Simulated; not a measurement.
Input

```yaml
crystal:
  lattice:
    - [14.0, 0.0, 0.0]
    - [0.0, 14.4, 0.0]
    - [0.0, 0.0, 14.8]
  atoms:
    - { symbol: Os, position: [0.5, 0.5, 0.5], spin: 2.0 }
  symmetry: { detect: false, time_reversal: true }
hamiltonian:
  xc: r2scan
  pseudopotentials:
    kind: paw
    paw:
      Os: "pseudopotentials/Os.paw"
basis:
  ecutwfc: 500
  fft_grid_basis: typed
kpoints:
  mp_grid: { grid: [1, 1, 1], shift: [0, 0, 0] }
magnetization:
  spin_polarized: true
scf:
  occupations: { method: fermi_dirac, width: 0.01 }
```

and its output:

```
Engine: dft, aarch64-unknown-linux-gnu
Pseudopotentials: kind: paw
Pseudopotential: Os, paw, valence charge 16, recommended cutoff 500 eV (meta_gga) 
Functional definition: r2SCAN
  parameter k0 = 0.174
  parameter k1 = 0.065
  parameter a1 = 4.9479
  exchange = r2scan_x(k0 = k0, k1 = k1, a1 = a1)
  correlation = r2scan_c
Crystal: 1 atoms, lattice volume = 2983.680 Å³
Basis set: ecut = 500 eV, 75747 PW (Γ), exchange–correlation on 432×432×432 points (64 copies of the dense FFT grid, shifted against one another)
Bands: 13, of which v1, the nominal top of the filled ones, is band 8 counted from 1 (7 counted from 0)
Symmetry: 1 space group operations
k-points: 1
Non-local potential: Os, projectors of the file, l = 0: 3, l = 1: 2, l = 2: 2, l = 3: 1
PAW form: soft (Blöchl's): semilocal exchange-correlation on the pseudo side does not see the compensation charge
PAW frozen core: Os, regenerated for the run's functional (the file was generated under x = pbe(κ = 0.804, μ = 0.2195149727645171), c = pbe(β = 0.06672455060314922))
PAW one-centre angular grid: Os, 590 points (default); XC on 160 Gauss nodes
Initial density: superposition of atomic densities (neutral atoms: chi_scale 0, normalization atom)
Starting moments: Σ|m| = 2 μB on 1 of 1 site
Initial wavefunctions: pseudopotential atomic-orbital guess
Functional: x = r2scan, c = r2scan; τ floored in thin density (d = 2e-4 eV/Å³)
iter 1 solved again at ethr=2.47e-4 eV; its pass at ethr=3.10e-3 eV (dr2=3.96e-2 eV) is discarded
SCF iter   1: F=—  HF=-11386.959867 eV  |F-HF|=—  |Δ(HF+E_count)|=         —  Δρ=6.33e-3 (↑6.33e-3 ↓4.33e-3)  dr2=2.64e-1  dr2_τ=1.71e-1  dr2_m=7.57e-1  M=4.000 μB ∫|m|=4.009 μB  β_m=0.30  ethr=2.47e-4  ⟨swp⟩=2.5  Hψ=221  notcnv=0
Mixer restart at iter 1: flushing history
eigensolver tolerance schedule calibrated: the retry pair's looser diagonalisation under-reported the residual by θ = 0.85 (0.77/decade); ethr = c·dr2/N_el runs at the constant in force after the calibration composes with the one it found (an armed cap, an earlier calibration), c = 1.7e-3
SCF iter   2: F=—  HF=-11390.070690 eV  |F-HF|=—  |Δ(HF+E_count)|=         —  Δρ=7.96e-3 (↑4.67e-3 ↓7.96e-3)  dr2=4.54e-1  dr2_τ=5.86e-2  dr2_m=9.00e-1  M=4.000 μB ∫|m|=4.022 μB  β_m=1.00  ethr=2.75e-5  ⟨swp⟩=6.0  Hψ=105  notcnv=0
spin=Collinear: Resta preconditioning applied to the charge; magnetization (m = ρ↑ − ρ↓) channel mixes plain (no charge-response kernel on spin).
SCF iter   3: F=—  HF=-11389.406089 eV  |F-HF|=—  |Δ(HF+E_count)|=   6.65e-1  Δρ=1.08e-3 (↑1.08e-3 ↓6.75e-4)  dr2=3.88e-2  dr2_τ=4.42e-3  dr2_m=1.14e-2  M=4.000 μB ∫|m|=4.073 μB  β_m=1.00  ethr=5.21e-6  ⟨swp⟩=6.5  Hψ=127  notcnv=0
...
SCF iter  20: F=—  HF=-11389.512068 eV  |F-HF|=—  |Δ(HF+E_count)|=   4.55e-6  Δρ=2.56e-6 (↑1.27e-6 ↓2.56e-6)  dr2=2.09e-7  dr2_τ=2.59e-9  dr2_m=1.38e-8  M=4.000 μB ∫|m|=4.098 μB  β_m=1.00  ethr=2.73e-11  ⟨swp⟩=6.0  Hψ=93  notcnv=0  defer=3  κ⁻¹=3.1e-5(r=8)
SCF iter  21: F=—  HF=-11389.512077 eV  |F-HF|=—  |Δ(HF+E_count)|=   8.94e-6  Δρ=2.20e-6 (↑1.22e-6 ↓2.20e-6)  dr2=1.45e-7  dr2_τ=2.33e-9  dr2_m=8.04e-9  M=4.000 μB ∫|m|=4.098 μB  β_m=1.00  ethr=2.18e-11  ⟨swp⟩=6.0  Hψ=93  notcnv=0  defer=3  κ⁻¹=4.6e-5(r=8)
SCF iter  22: F=—  HF=-11389.512080 eV  |F-HF|=—  |Δ(HF+E_count)|=   3.18e-6  Δρ=1.85e-6 (↑1.04e-6 ↓1.85e-6)  dr2=1.04e-7  dr2_τ=1.82e-9  dr2_m=6.89e-9  M=4.000 μB ∫|m|=4.099 μB  β_m=1.00  ethr=1.51e-11  ⟨swp⟩=6.0  Hψ=91  notcnv=0  defer=3  κ⁻¹=1.4e-4(r=8)
SCF iter  23: F=—  HF=-11389.512080 eV  |F-HF|=—  |Δ(HF+E_count)|=   7.09e-7  Δρ=3.10e-6 (↑1.07e-6 ↓3.10e-6)  dr2=2.11e-7  dr2_τ=1.55e-8  dr2_m=6.28e-8  M=4.000 μB ∫|m|=4.098 μB  ethr=1.04e-11  ⟨swp⟩=4.0  Hψ=140  notcnv=0
Mixer restart at iter 23: flushing history
iteration 23: the SCF's residuals had fallen too slowly under its mixing. It goes on by minimising its free energy, and can end on another state than longer mixing would; under `scf.algorithm: density_mixing` no SCF does so, but by `scf.convergence.dm_fallback`
SCF iter  24: F=—  HF=-11389.512081 eV  |F-HF|=—  |Δ(HF+E_count)|=   1.08e-6  Δρ=1.81e-6 (↑1.81e-6 ↓7.36e-7)  dr2=1.57e-7  dr2_τ=2.31e-8  dr2_m=1.09e-8  M=4.000 μB ∫|m|=4.098 μB  ethr=1.09e-11  ⟨swp⟩=4.5  Hψ=284  notcnv=0
SCF iter  25: F=-11389.512081 eV  HF=-11389.512081 eV  |F-HF|=6.87e-9  |Δ(HF+E_count)|=   5.91e-8  Δρ=6.61e-7 (↑1.99e-7 ↓6.61e-7)  dr2=7.29e-9  dr2_τ=7.20e-10  dr2_m=3.96e-9  M=4.000 μB ∫|m|=4.098 μB  ethr=1.04e-11  ⟨swp⟩=3.5  Hψ=124  notcnv=0
SCF iter  26: F=-11389.512081 eV  HF=-11389.512081 eV  |F-HF|=6.88e-9  |Δ(HF+E_count)|=  1.82e-11  Δρ=6.61e-7 (↑1.99e-7 ↓6.61e-7)  dr2=7.27e-9  dr2_τ=7.18e-10  dr2_m=3.96e-9  M=4.000 μB ∫|m|=4.098 μB  ethr=1.00e-12  ⟨swp⟩=1.5  Hψ=119  notcnv=0
SCF 1 converged in 26 iterations: F = -11389.512081 eV  dr2 = 7.27e-9
iteration 26: the least curvature of the free energy that was read at this close is 0.002 (0.119 in the run's own bands): near zero (its residual is 0.003), and the free energy falls along no way that was tried (none was if the reading's last walks met no value under 0.05)
SCF converged after 26 iterations
Stability not told: the lowest value that the SCF's own minimisation read on its close, 8.7e-2 (residual 8.2e-4), is positive but too near zero to vouch for directions that it does not look along, and a probe of this close did not settle it: no lower mode is shown, and none is ruled out
Magnetization: 4.0000 μB (10.0000 up, 6.0000 down)
Absolute magnetization: 4.0986 μB (∫|ρ↑−ρ↓|, with the PAW one-centre terms)
Spin contamination: 0.0163 ħ² per cell (⟨S²⟩ above its minimum at these occupations)
Per-site moments (μB) at R_I (Å): [(4.000022062476634, 5.775)]
Free energy (F): -11389.512081 eV
Harris-Foulkes:  -11389.512081 eV  (|F-HF|=6.88e-9)
Internal energy: -11389.512081 eV  (E = F + TS)
E sigma→0 (E₀):  -11389.512081 eV
Fermi energy:    -4.262585 eV
--- Per-component energies (eV) ---
  E_band       = -544.237088
  E_kinetic    = 557.973199
  E_local      = -3999.085642  (includes V_loc(G=0)·N_el)
  E_nonlocal   = 1.323037
  E_hartree    = 1700.127372
  E_xc         = -246.973343
  E_vxc        = -308.068355  (∫ρ·V_xc dr)
  E_paw        = -9039.517899  (= ΣΔE_a)
  E_vpaw       = -216.927772  (= ΣTr[D̂ρ^β])
  E_aug_tail   = -0.000148  (compensation charges beyond the density's cutoff)
  E_vtau       = 20.297376  (kinetic-family band-sum trace: ∫τ·v_τ [+ j·A + Jᵃ·Aᵃ] dr)
  E_ewald      = -362.973644
  E_core_change = -0.385013  (= ΣΔE_core)
  E_smearing   = -0.000000  (= −TS)
  E_closure    = -0.000000  (closes the sum)
  Σ components = -11389.512081   (vs F -11389.512081, Δ=0.00e0)
--- Band table (eV) ---
  k-point 0 ↑: bands = ["-93.4995", "-53.3696", "-52.2003", "-52.2001", "-7.9787", "-7.5956", "-7.5956", "-6.9507", "-6.2908", "-5.8431", "-1.4017", "-0.7991", "-0.7982"]
  k-point 0 ↓: bands = ["-91.4389", "-50.1540", "-49.6185", "-49.6184", "-5.0091", "-4.8741", "-3.6511", "-3.5107", "-3.5101", "-3.0102", "-0.3950", "-0.3936", "0.0560"]
```

Launched by

```sh
dft run input.yaml --threads 4 --pin off --max-ram 8192MiB --backend cpu --events-out ev --progress --plain --runs-dir out
```

On 4 threads of Arm Neoverse V1 (shared host) this took about 1200 s of wall time and 4800 s of CPU time, with 5.6 GiB at the peak.
